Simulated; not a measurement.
input.yaml

```yaml
crystal:
  lattice:
    - [3.5996230182, 0.0, 0.0]
    - [-1.7998115091, 3.1173649778, 0.0]
    - [0.0, 0.0, 11.5524372057]
  atoms:
    - { symbol: La, position: [0.0, 1.0, 0.0] }
    - { symbol: La, position: [1.0, 1.0, 0.5] }
    - { symbol: La, position: [0.3333333333, 0.6666666667, 0.75] }
    - { symbol: La, position: [0.6666666667, 0.3333333333, 0.25] }
hamiltonian:
  xc: lda
  pseudopotentials:
    kind: paw
    paw:
      La: "pseudopotentials/La.paw"
basis:
  ecutwfc: 420
  fft_grid_basis: typed
kpoints:
  mp_grid: { grid: [10, 10, 3], shift: [0, 0, 0] }
magnetization:
  spin_polarized: false
scf:
  occupations: { method: methfessel_paxton, width: 0.2 }
  lower_state_search: "off"
output:
  stress: true
```

Output

```
Warning: the record states the generating functional pbe (its physics header spells it `PBE`), which answers neither for hamiltonian.xc's functional nor for the lda family's — results may be inconsistent (PPs are generated against a specific XC)
Engine: dft, aarch64-unknown-linux-gnu
Pseudopotentials: kind: paw
Pseudopotential: La, paw, valence charge 11, recommended cutoff 420 eV (normal) 
Functional definition: SPW92
  exchange = slater_x
  correlation = pw_c
Crystal: 4 atoms, lattice volume = 129.634 Å³
Basis set: ecut = 420 eV, 2487 PW (Γ)
Bands: 27, of which v1, the nominal top of the filled ones, is band 22 counted from 1 (21 counted from 0)
Symmetry: 24 space group operations
Space group: P63/mmc (ITA 194), of the structure as read, at distance tolerance 5.1e-5 Å
k-points: 28 of 300
Non-local potential: La, projectors of the file, l = 0: 3, l = 1: 2, l = 2: 2, l = 3: 3
PAW form: soft (Blöchl's): semilocal exchange-correlation on the pseudo side does not see the compensation charge
PAW frozen core: La, regenerated for the run's functional, and the local potential with it (the file was generated under x = pbe(κ = 0.804, μ = 0.2195149727645171), c = pbe(β = 0.06672455060314922))
PAW one-centre angular grid: La, 590 points (default); XC on 64 Gauss nodes
Initial density: superposition of atomic densities (neutral atoms: chi_scale 0, normalization atom), corrected by the library's trained network
Initial wavefunctions: pseudopotential atomic-orbital guess
Functional: x = slater, c = lda
SCF iter   1: F=—  HF=-24304.594020 eV  |F-HF|=—  |Δ(HF+E_count)|=         —  Δρ=6.15e-3  dr2=4.69e-2  ethr=1.77e-3  ⟨swp⟩=5.0  Hψ=3456  notcnv=0
SCF iter   2: F=—  HF=-24304.583764 eV  |F-HF|=—  |Δ(HF+E_count)|=   1.03e-2  S|Δr|=    0.00e0  Δρ=3.40e-3  dr2=1.57e-2  ethr=1.07e-4  ⟨swp⟩=2.9  Hψ=1763  notcnv=0
SCF iter   3: F=—  HF=-24304.580799 eV  |F-HF|=—  |Δ(HF+E_count)|=   2.97e-3  S|Δr|=    0.00e0  Δρ=7.09e-4  dr2=9.53e-4  ethr=3.56e-5  ⟨swp⟩=2.2  Hψ=1077  notcnv=0
SCF iter   4: F=—  HF=-24304.580629 eV  |F-HF|=—  |Δ(HF+E_count)|=   1.70e-4  S|Δr|=    0.00e0  Δρ=1.32e-4  dr2=4.47e-5  ethr=2.17e-6  ⟨swp⟩=1.9  Hψ=939  notcnv=0
SCF iter   5: F=—  HF=-24304.580626 eV  |F-HF|=—  |Δ(HF+E_count)|=   3.07e-6  S|Δr|=    0.00e0  Δρ=4.60e-5  dr2=4.87e-6  ethr=1.02e-7  ⟨swp⟩=2.2  Hψ=1117  notcnv=0
SCF iter   6: F=—  HF=-24304.580625 eV  |F-HF|=—  |Δ(HF+E_count)|=   5.73e-7  S|Δr|=    0.00e0  Δρ=1.32e-5  dr2=2.28e-7  ethr=1.11e-8  ⟨swp⟩=2.0  Hψ=1218  notcnv=0
SCF iter   7: F=-24304.580625 eV  HF=-24304.580625 eV  |F-HF|=6.02e-9  |Δ(HF+E_count)|=   1.02e-8  S|Δr|=    0.00e0  Δρ=2.70e-6  dr2=1.15e-8  ethr=2.27e-10  ⟨swp⟩=4.6  Hψ=2838  notcnv=0
SCF 1 converged in 7 iterations: F = -24304.580625 eV  dr2 = 1.15e-8
SCF converged after 7 iterations
Stability not checked: this state was not tested for a lower state beside it, because cold or Methfessel-Paxton smearing, or corrected tetrahedra, fill the levels in a way that the test cannot read (fill_not_monotonic; see scf.lower_state_search)
Free energy (F): -24304.580625 eV
Harris-Foulkes:  -24304.580625 eV  (|F-HF|=6.02e-9)
Internal energy: -24304.573080 eV  (E = F + TS)
E sigma→0 (E₀):  -24304.578739 eV
Entropy (-TS):   -0.007545 eV (-1.886 meV/atom)
Fermi energy:    12.662836 eV
--- Per-component energies (eV) ---
  E_band       = -105.050014
  E_kinetic    = 781.669087
  E_local      = -1167.652122  (includes V_loc(G=0)·N_el)
  E_nonlocal   = 395.374637
  E_hartree    = 373.109361
  E_xc         = -557.277664
  E_vxc        = -594.780266  (∫ρ·V_xc dr)
  E_paw        = -20974.443163  (= ΣΔE_a)
  E_vpaw       = -265.879042  (= ΣTr[D̂ρ^β])
  E_aug_tail   = -0.000001  (compensation charges beyond the density's cutoff)
  E_ewald      = -3156.644081
  E_core_change = 1.290865  (= ΣΔE_core)
  E_smearing   = -0.007545  (= −TS)
  E_closure    = -0.000000  (closes the sum)
  Σ components = -24304.580625   (vs F -24304.580625, Δ=0.00e0)
--- Stress (GPa, compression-positive) ---
       -0.033714       0.000000      -0.000000
       -0.000000      -0.033714       0.000000
       -0.000000       0.000000      -0.274704
  P = ⅓ Tr σ = -0.1140 GPa (-1.140 kbar)
```

Command:

```sh
dft run input.yaml --threads 2 --pin off --max-ram 5120MiB --backend cpu --events-out ev --progress --plain --runs-dir out
```

On 2 threads of Arm Neoverse V1 (shared host) this took about 3.3 s of wall time and 6.3 s of CPU time, with 0.4 GiB at the peak.
